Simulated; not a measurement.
This input for ReO3-type GdCl3 was spoiled on purpose:

```yaml
crystal:
  lattice:
    - [5.3649843569, 0.0, 0.0]
    - [0.0, 5.3649843569, 0.0]
    - [0.0, 0.0, 5.3649843569]
  atoms:
    - { symbol: Gd, position: [0.0, 0.0, 0.0], spin: 7.0 }
    - { symbol: Cl, position: [0.5, 0.0, 0.0] }
    - { symbol: Cl, position: [0.0, 0.0, 0.5] }
    - { symbol: Cl, position: [0.0, 0.5, 0.0] }
basis:
  ecutwfc: 420
  ecutrho_ratio: 4
kpoints:
  mp_grid: { grid: [4, 4, 4] }
hamiltonian:
  xc: pbe
  hubbard: { sites: [{ species: Gd, l: f, u_eff: 6.0 }] }
  pseudopotentials: { kind: nc }
scf:
  occupations: { method: gaussian, width: 0.05 }
  max_iter: 60
output:
  forces: true
  stress: true
magnetization:
  spin_polarized: true
  spin_orbit: true
```

Launched as:
```sh
dft run input.yaml --threads 2 --pin off --max-ram 2662MiB --backend cpu --events-out ev --progress --plain --runs-dir out
```

Problem. What is wrong with it?

Solution. Spin-orbit coupling on scalar files. Against the sound input: magnetization: {"spin_polarized": true} → {"spin_polarized": true, "spin_orbit": true}; hamiltonian.pseudopotentials: {"kind": "nc"} (the cap on iterations is only a precaution).

What the program printed:

```
Error: 2 input errors — fix all and re-run
  1. inconsistent input (magnetization.spin_orbit, magnetization.noncollinear): true requires noncollinear: true — spin–orbit coupling acts on 2-spinor wavefunctions; set both flags
  2. inconsistent input (magnetization.spin_orbit, hamiltonian.pseudopotentials.kind): true requires a fully-relativistic hamiltonian.pseudopotentials.kind (nc_fr or paw_fr), or kind: all_electron without datasets and paw, which then solves Dirac's equation on LAPW. paw_fr resolves this project's PAW files (source: dft) by j as it reads them
```

The input was refused before any iteration. Run time: 0.02 s on 2 threads of Arm Neoverse V2, with other jobs on the host, peak memory 0.031 GiB. The run before the change (PBE+U (U_eff = 6 eV on Gd 4f), 420 eV, 4×4×4 mesh) gave:

| run | P (GPa) | gap on the mesh (eV) | cell moment (μB) | largest force component (eV/Å) |
| --- | --- | --- | --- | --- |
| sound | 0.0 | 3.80 | 7.00 | 0.000 |

This is a trial structure; measured cells of the compound in the Crystallography Open Database are in space group P63/m. The ideal cubic cell shuts out tilts of the octahedra, which such structures often take.

Of that run: The run wasn't fully tested for a lower electronic state. The program warned that the potential is rough where the density is thin (voids or gaps), so long spacings are poorly fixed. The moments were started parallel, and the real magnetic order may be another.
